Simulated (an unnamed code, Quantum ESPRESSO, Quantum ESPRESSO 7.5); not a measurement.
# Ballistic transmission: B chain with one bond drawn out by 0.3 Å

Aim: the zero-bias transmission with pwcond for this junction: B chain with one bond drawn out by 0.3 Å.

Method: plane-wave DFT, PBE, GBRV ultrasoft pseudopotentials (cross-check by the unnamed code with PAW datasets), in Quantum ESPRESSO 7.5.

## Step 1: The structure

The cell holds 12 atoms: 12 B. Its edges and angles: a = 7.500 Å, b = 7.500 Å, c = 18.900 Å, α = 90.0°, β = 90.0°, γ = 90.0°. Regions: left lead, 6 atoms (6 B); right lead, 6 atoms (6 B). Vacuum lies along a and b. The structure is stacked along c, and the current runs across the ab planes.

## Step 2: SCF with pw.x

One periodic cell holds a stretch of lead, the junction and more lead; the atoms stay as built.

scf.in

```
&control
  prefix = 'scf'
  outdir = './out'
  pseudo_dir = './pseudo'
  calculation = 'scf'
  tprnfor = .true.
/
&system
  ibrav = 0
  nat = 12
  ntyp = 1
  ecutwfc = 34
  ecutrho = 170
  occupations = 'smearing'
  smearing = 'mv'
  degauss = 0.01
/
&electrons
  conv_thr = 1e-07
  mixing_beta = 0.25
  electron_maxstep = 120
  mixing_mode = 'local-TF'
/
ATOMIC_SPECIES
  B   10.8100  b_pbe_v1.4.uspp.F.UPF
CELL_PARAMETERS angstrom
  7.50000000000000 0.00000000000000 0.00000000000000
  0.00000000000000 7.50000000000000 0.00000000000000
  0.00000000000000 0.00000000000000 18.90000000000000
ATOMIC_POSITIONS crystal
  B   0.500000000000 0.500000000000 0.000000000000
  B   0.500000000000 0.500000000000 0.082010582011
  B   0.500000000000 0.500000000000 0.164021164021
  B   0.500000000000 0.500000000000 0.246031746032
  B   0.500000000000 0.500000000000 0.328042328042
  B   0.500000000000 0.500000000000 0.410052910053
  B   0.500000000000 0.500000000000 0.507936507937
  B   0.500000000000 0.500000000000 0.589947089947
  B   0.500000000000 0.500000000000 0.671957671958
  B   0.500000000000 0.500000000000 0.753968253968
  B   0.500000000000 0.500000000000 0.835978835979
  B   0.500000000000 0.500000000000 0.917989417989
K_POINTS automatic
  1 1 3 0 0 0
```

Command:

```console
$ OMP_NUM_THREADS=1 mpirun -n 2 pw.x -nk 1 -in scf.in > scf.out
```

The log of the run:

```text
Program PWSCF v.7.5 starts
[citation notice left out]

     Parallel version (MPI & OpenMP), running on       2 processor cores
     Number of MPI processes:                 2
     Threads/MPI process:                     1

     MPI processes distributed on     1 nodes
[...]
Current dimensions of program PWSCF are:
     Max number of different atomic species (ntypx) = 10
     Max number of k-points (npk) =  40000
     Max angular momentum in pseudopotentials (lmaxx) =  4
     Message from routine setup:
     using ibrav=0 with symmetry is DISCOURAGED, use correct ibrav instead

     R & G space division:  proc/nbgrp/npool/nimage =       2
     Subspace diagonalization in iterative solution of the eigenvalue problem:
     a serial algorithm will be used

     Parallelization info
     --------------------
     sticks:   dense  smooth     PW     G-vecs:    dense   smooth      PW
     Min        1354    1088    276               134222    96110   12418
     Max        1355    1089    277               134235    96119   12425
     Sum        2709    2177    553               268457   192229   24843

     Using Slab Decomposition

     bravais-lattice index     =            0
     lattice parameter (alat)  =      14.1729  a.u.
     unit-cell volume          =    7174.3231 (a.u.)^3
     number of atoms/cell      =           12
     number of atomic types    =            1
     number of electrons       =        36.00
     number of Kohn-Sham states=           22
     kinetic-energy cutoff     =      34.0000  Ry
     charge density cutoff     =     170.0000  Ry
     scf convergence threshold =      1.0E-07
     mixing beta               =       0.2500
     number of iterations used =            8  local-TF  mixing
     Exchange-correlation=  SLA  PW   PBX  PBC
                           (   1   4   3   4   0   0   0)

     celldm(1)=  14.172946  celldm(2)=   0.000000  celldm(3)=   0.000000
     celldm(4)=   0.000000  celldm(5)=   0.000000  celldm(6)=   0.000000

     crystal axes: (cart. coord. in units of alat)
               a(1) = (   1.000000   0.000000   0.000000 )
               a(2) = (   0.000000   1.000000   0.000000 )
               a(3) = (   0.000000   0.000000   2.520000 )

     reciprocal axes: (cart. coord. in units 2 pi/alat)
               b(1) = (  1.000000  0.000000  0.000000 )
               b(2) = (  0.000000  1.000000  0.000000 )
               b(3) = (  0.000000  0.000000  0.396825 )

     PseudoPot. # 1 for B  read from file:
     ./pseudo/b_pbe_v1.4.uspp.F.UPF
     Pseudo is Ultrasoft + core correction, Zval =  3.0
     Generated by new atomic code, or converted to UPF format
     Using radial grid of  781 points,  4 beta functions with:
                l(1) =   0
                l(2) =   0
                l(3) =   1
                l(4) =   1
     Q(r) pseudized with  8 coefficients,  rinner =    1.100   1.100   1.100

     atomic species   valence    mass     pseudopotential
     B                 3.00    10.81000     B ( 1.00)

      8 Sym. Ops. (no inversion) found

   Cartesian axes

     site n.     atom                  positions (alat units)
         1        B      tau(   1) = (   0.5000000   0.5000000   0.0000000  )
         2        B      tau(   2) = (   0.5000000   0.5000000   0.2066667  )
         3        B      tau(   3) = (   0.5000000   0.5000000   0.4133333  )
         4        B      tau(   4) = (   0.5000000   0.5000000   0.6200000  )
         5        B      tau(   5) = (   0.5000000   0.5000000   0.8266667  )
         6        B      tau(   6) = (   0.5000000   0.5000000   1.0333333  )
         7        B      tau(   7) = (   0.5000000   0.5000000   1.2800000  )
         8        B      tau(   8) = (   0.5000000   0.5000000   1.4866667  )
         9        B      tau(   9) = (   0.5000000   0.5000000   1.6933333  )
        10        B      tau(  10) = (   0.5000000   0.5000000   1.9000000  )
        11        B      tau(  11) = (   0.5000000   0.5000000   2.1066667  )
        12        B      tau(  12) = (   0.5000000   0.5000000   2.3133333  )

     number of k points=     2  Marzari-Vanderbilt smearing, width (Ry)=  0.0100
                       cart. coord. in units 2pi/alat
        k(    1) = (   0.0000000   0.0000000   0.0000000), wk =   0.6666667
        k(    2) = (   0.0000000   0.0000000   0.1322751), wk =   1.3333333

     Dense  grid:   268457 G-vectors     FFT dimensions: (  60,  60, 150)

     Smooth grid:   192229 G-vectors     FFT dimensions: (  54,  54, 135)

     Estimated max dynamical RAM per process >     262.78 MB

     Estimated total dynamical RAM >     525.56 MB

     Initial potential from superposition of free atoms

     starting charge      35.9966, renormalised to      36.0000

     negative rho (up, down):  3.643E-07 0.000E+00
     Starting wfcs are   48 randomized atomic wfcs

     total cpu time spent up to now is        2.0 secs

     per-process dynamical memory:   101.1 Mb

     Self-consistent Calculation

     iteration #  1     ecut=    34.00 Ry     beta= 0.25
     Davidson diagonalization with overlap
     ethr =  1.00E-02,  avg # of iterations =  2.0
     Minimization algorithm failed to find Fermi energy: reverting to bisection
     Possible cause: smearing is larger than the electronic band-gap.

     total cpu time spent up to now is        5.8 secs

     total energy              =     -75.60181682 Ry
     estimated scf accuracy    <       1.86654419 Ry

     iteration #  2     ecut=    34.00 Ry     beta= 0.25
[...]
Minimization algorithm failed to find Fermi energy: reverting to bisection
     Possible cause: smearing is larger than the electronic band-gap.

[...]
total energy              =     -75.13574435 Ry
     estimated scf accuracy    <       1.23491100 Ry

     iteration #  3     ecut=    34.00 Ry     beta= 0.25
[...]
Minimization algorithm failed to find Fermi energy: reverting to bisection
     Possible cause: smearing is larger than the electronic band-gap.

[...]
total energy              =     -75.23106452 Ry
     estimated scf accuracy    <       0.21406366 Ry

     iteration #  4     ecut=    34.00 Ry     beta= 0.25
[...]
Minimization algorithm failed to find Fermi energy: reverting to bisection
     Possible cause: smearing is larger than the electronic band-gap.

[...]
total energy              =     -75.18939930 Ry
     estimated scf accuracy    <       0.14513714 Ry

[...]
total energy              =     -75.18228063 Ry
     estimated scf accuracy    <       0.01487565 Ry

     iteration #  8     ecut=    34.00 Ry     beta= 0.25
[...]
Minimization algorithm failed to find Fermi energy: reverting to bisection
     Possible cause: smearing is larger than the electronic band-gap.

[...]
total energy              =     -75.18037665 Ry
     estimated scf accuracy    <       0.04106932 Ry

     iteration #  9     ecut=    34.00 Ry     beta= 0.25
[...]
Minimization algorithm failed to find Fermi energy: reverting to bisection
     Possible cause: smearing is larger than the electronic band-gap.

[...]
total energy              =     -75.18303094 Ry
     estimated scf accuracy    <       0.00321378 Ry

     iteration # 10     ecut=    34.00 Ry     beta= 0.25
[...]
total energy              =     -75.18393281 Ry
     estimated scf accuracy    <       0.00093574 Ry

     iteration # 11     ecut=    34.00 Ry     beta= 0.25
[...]
Minimization algorithm failed to find Fermi energy: reverting to bisection
     Possible cause: smearing is larger than the electronic band-gap.

     negative rho (up, down):  4.920E-05 0.000E+00

[...]
total energy              =     -75.18422272 Ry
     estimated scf accuracy    <       0.00034131 Ry

     iteration # 12     ecut=    34.00 Ry     beta= 0.25
[...]
Minimization algorithm failed to find Fermi energy: reverting to bisection
     Possible cause: smearing is larger than the electronic band-gap.

     negative rho (up, down):  1.315E-05 0.000E+00

[...]
total energy              =     -75.18427256 Ry
     estimated scf accuracy    <       0.00060188 Ry

     iteration # 13     ecut=    34.00 Ry     beta= 0.25
[...]
Minimization algorithm failed to find Fermi energy: reverting to bisection
     Possible cause: smearing is larger than the electronic band-gap.

     negative rho (up, down):  1.702E-07 0.000E+00

[...]
total energy              =     -75.18422641 Ry
     estimated scf accuracy    <       0.00038810 Ry

     iteration # 14     ecut=    34.00 Ry     beta= 0.25
[...]
Minimization algorithm failed to find Fermi energy: reverting to bisection
     Possible cause: smearing is larger than the electronic band-gap.

     negative rho (up, down):  9.587E-07 0.000E+00

[...]
total energy              =     -75.18427202 Ry
     estimated scf accuracy    <       0.00001816 Ry

     iteration # 15     ecut=    34.00 Ry     beta= 0.25
[...]
Minimization algorithm failed to find Fermi energy: reverting to bisection
     Possible cause: smearing is larger than the electronic band-gap.

     negative rho (up, down):  1.297E-07 0.000E+00

[...]
total energy              =     -75.18427664 Ry
     estimated scf accuracy    <       0.00000326 Ry

     iteration # 16     ecut=    34.00 Ry     beta= 0.25
[...]
Minimization algorithm failed to find Fermi energy: reverting to bisection
     Possible cause: smearing is larger than the electronic band-gap.

[...]
total energy              =     -75.18427844 Ry
     estimated scf accuracy    <       0.00001034 Ry

     iteration # 17     ecut=    34.00 Ry     beta= 0.25
[...]
Minimization algorithm failed to find Fermi energy: reverting to bisection
     Possible cause: smearing is larger than the electronic band-gap.

[...]
total energy              =     -75.18427932 Ry
     estimated scf accuracy    <       0.00000138 Ry

     iteration # 18     ecut=    34.00 Ry     beta= 0.25
[...]
Minimization algorithm failed to find Fermi energy: reverting to bisection
     Possible cause: smearing is larger than the electronic band-gap.

[...]
total energy              =     -75.18427973 Ry
     estimated scf accuracy    <       0.00000019 Ry

     iteration # 19     ecut=    34.00 Ry     beta= 0.25
[...]
Minimization algorithm failed to find Fermi energy: reverting to bisection
     Possible cause: smearing is larger than the electronic band-gap.

     negative rho (up, down):  3.687E-06 0.000E+00

[...]
total energy              =     -75.18428000 Ry
     estimated scf accuracy    <       0.00000059 Ry

     iteration # 20     ecut=    34.00 Ry     beta= 0.25
[...]
Minimization algorithm failed to find Fermi energy: reverting to bisection
     Possible cause: smearing is larger than the electronic band-gap.

     negative rho (up, down):  3.204E-06 0.000E+00

[...]
total energy              =     -75.18428005 Ry
     estimated scf accuracy    <       0.00000015 Ry

     iteration # 21     ecut=    34.00 Ry     beta= 0.25
[...]
Minimization algorithm failed to find Fermi energy: reverting to bisection
     Possible cause: smearing is larger than the electronic band-gap.

     negative rho (up, down):  1.850E-06 0.000E+00

[...]
End of self-consistent calculation

          k = 0.0000 0.0000 0.0000 ( 24075 PWs)   bands (ev):

   -12.6018 -12.3752 -12.2995 -11.6772 -11.5048 -10.5295 -10.2617  -9.0599
    -8.8391  -7.6793  -7.5829  -7.0423  -5.4117  -5.4117  -5.0477  -5.0477
    -4.9557  -4.9557  -3.8961  -3.8961  -3.7098  -3.7098

          k = 0.0000 0.0000 0.1323 ( 23994 PWs)   bands (ev):

   -12.5775 -12.4776 -12.1413 -11.8948 -11.2577 -10.8147  -9.9479  -9.4190
    -8.4722  -8.0210  -7.3191  -7.1103  -5.3721  -5.3721  -5.2218  -5.2218
    -4.6914  -4.6914  -4.2914  -4.2914  -3.2390  -3.2389

     the Fermi energy is    -4.5667 ev

!    total energy              =     -75.18428006 Ry
     estimated scf accuracy    <       0.00000003 Ry
     smearing contrib. (-TS)   =       0.00223276 Ry
     internal energy E=F+TS    =     -75.18651282 Ry

     The total energy is F=E-TS. E is the sum of the following terms:
     one-electron contribution =    -113.09598238 Ry
     hartree contribution      =      61.16999584 Ry
     xc contribution           =     -33.27086960 Ry
     ewald contribution        =      10.01034331 Ry

     convergence has been achieved in  21 iterations

     negative rho (up, down):  1.850E-06 0.000E+00

     Forces acting on atoms (cartesian axes, Ry/au):

     atom    1 type  1   force =     0.00000000    0.00000000   -0.00313317
     atom    2 type  1   force =     0.00000000    0.00000000   -0.00472637
     atom    3 type  1   force =     0.00000000    0.00000000    0.00314742
     atom    4 type  1   force =     0.00000000    0.00000000    0.01418915
     atom    5 type  1   force =     0.00000000    0.00000000   -0.01023484
     atom    6 type  1   force =     0.00000000    0.00000000    0.16061291
     atom    7 type  1   force =     0.00000000    0.00000000   -0.16070483
     atom    8 type  1   force =     0.00000000    0.00000000    0.01033245
     atom    9 type  1   force =     0.00000000    0.00000000   -0.01428437
     atom   10 type  1   force =     0.00000000    0.00000000   -0.00312765
     atom   11 type  1   force =     0.00000000    0.00000000    0.00485000
     atom   12 type  1   force =     0.00000000    0.00000000    0.00307930

     Total force =     0.228745     Total SCF correction =     0.000188

[...]
=------------------------------------------------------------------------------=
   JOB DONE.
=------------------------------------------------------------------------------=
```

It took 67 s on 2 MPI ranks of Arm Neoverse N1, shared host; peak memory 0.54 GiB.

Numbers from this step:

- free energy: -1022.9342 eV
- Fermi energy: -4.567 eV

The program's own clock; routines nest. Time by routine:

| routine | wall time (s) | calls |
| --- | --- | --- |
| PWSCF | 65.67 | 1 |
| electrons | 62.84 | 1 |
| c_bands | 28.7 | 21 |
| cegterg | 27.85 | 42 |
| h_psi | 24.24 | 130 |
| fftw | 23.53 | 5336 |
| vloc_psi | 20.75 | 130 |
| mix_rho | 18.43 | 21 |
| ffts | 11.76 | 1807 |
| sum_band | 9.06 | 21 |
| newd | 3.49 | 22 |
| v_of_rho | 3.13 | 22 |
| calbec | 2.57 | 180 |
| fft | 2.01 | 295 |

The run needed 21 iterations to bring the estimated error under 1e-07 Ry; the largest force on any atom, held or free, is 4.13 eV/Å.

[end of part 1 of 4]

[Logs are printed without paths, hosts, clocks, repeated set-up lines and the standing remarks that a program may print on its own settings, such as how far it seeks lower states.]

[Hosts, paths, dates, database ids (printed as entryN), source tags and the programs' standing remarks are cut or masked in the printed files.]

[Maps of the electrostatic potential energy from the unnamed code leave out the sawtooth potential of an applied field or a dipole correction, so their vacuum need not be flat; planar profiles and work functions include it.]
